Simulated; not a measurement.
Method: DFT PBE, scalar-relativistic, plane waves, PAW. Settings: cutoff 420 eV, Γ-centred meshes spaced at most about 0.3 Å⁻¹, and about 0.25 Å⁻¹ or finer for metals (2π included), Gaussian smearing. No spin polarisation.

These are static total energies at zero pressure.

Question: Order these relaxed structures of Nb₂MoS₆ by energy, lowest first, with the energy over the lowest of them.
A.

Space group C2 (No. 5). a = 9.909 Å, b = 5.718 Å, c = 7.092 Å, α = 90.00°, β = 104.03°, γ = 90.00°
| atom | site | symmetry | x | y | z |
| --- | --- | --- | --- | --- | --- |
| Nb | 4c | 1 | 0.8333 | 0.2442 | 0.0000 |
| Mo | 2a | 2 | 0.0000 | 0.7443 | 0.0000 |
| S | 4c | 1 | 0.7975 | 0.9075 | 0.7741 |
| S | 4c | 1 | 0.6241 | 0.4075 | 0.7742 |
| S | 4c | 1 | 0.9608 | 0.4176 | 0.7742 |

B.

Space group P-3m1 (No. 164). a = 3.330 Å, b = 3.330 Å, c = 19.765 Å, α = 90.00°, β = 90.00°, γ = 120.00°
```json
{"atom": "Nb", "site": "2c", "symmetry": "3m.", "x": "0.0000", "y": "0.0000", "z": "0.3313"}
{"atom": "Mo", "site": "1a", "symmetry": "-3m.", "x": "0.0000", "y": "0.0000", "z": "0.0000"}
{"atom": "S", "site": "2d", "symmetry": "3m.", "x": "0.3333", "y": "0.6667", "z": "0.0765"}
{"atom": "S", "site": "2d", "symmetry": "3m.", "x": "0.3333", "y": "0.6667", "z": "0.4104"}
{"atom": "S", "site": "2d", "symmetry": "3m.", "x": "0.3333", "y": "0.6667", "z": "0.7477"}
```

Answer: A (0 meV/atom), B (114 meV/atom). Counting S atoms around Mo and Nb (those within 1.25 times the shortest such distance or 1.15 times the sum of covalent radii, 1.27 where that leaves under three): A has Nb 6, Mo 6; B has Nb 6, Mo 6. Both come from invented guesses. Shaken at random and relaxed again, B came back.

Weakly bound directions are ill-defined at this level, which has no dispersion term (C2, P-3m1), and this can change margins and order among such cells. Cells without such a test can be saddle points. Some types were kept out of the candidates beforehand, so the set may lack a known form.
